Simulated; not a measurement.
Input and command of a calculation (plane waves; scalar-relativistic PAW potentials unless the input names others):

```yaml
crystal:
  lattice:
    - [3.3231882199, 1.9186436133, 6.0050836845]
    - [-3.3231882199, 1.9186436133, 6.0050836845]
    - [0.0, -3.8372872267, 6.0050836845]
  atoms:
    - { symbol: Ca, position: [0.6234709496, 0.8765290504, 0.25], spin: 2.0 }
    - { symbol: Ca, position: [0.25, 0.6234709496, 0.8765290504] }
    - { symbol: Ca, position: [0.8765290504, 0.25, 0.6234709496] }
    - { symbol: Ca, position: [0.3765290504, 0.1234709496, 0.75] }
    - { symbol: Ca, position: [0.75, 0.3765290504, 0.1234709496] }
    - { symbol: Ca, position: [0.1234709496, 0.75, 0.3765290504] }
    - { symbol: C, position: [0.0, 0.0, 0.0] }
    - { symbol: C, position: [0.5, 0.5, 0.5] }
basis:
  ecutwfc: 420
kpoints:
  mp_grid: { grid: [6, 6, 6] }
hamiltonian:
  xc: pbe
scf:
  occupations: { method: gaussian, width: 0.1 }
  max_iter: 50
output:
  forces: true
  eigenvalues: true
  stress: true
```

```bash
dft run input.yaml --threads 1 --pin off --max-ram 2560MiB --backend cpu --events-out ev --progress --plain --runs-dir out
```

Task: Will this input run?

Result: The program refuses it, because of a moment without spin polarisation (crystal.atoms[0].spin: not typed → 2.0). Without that key it is accepted.

Abridged log:
```
Error: inconsistent input (magnetization.spin_polarized): false but per-atom `spin:`, `per_species`, `initial_magnetization`, `magnetic_field`, or `spin_locking` is set
```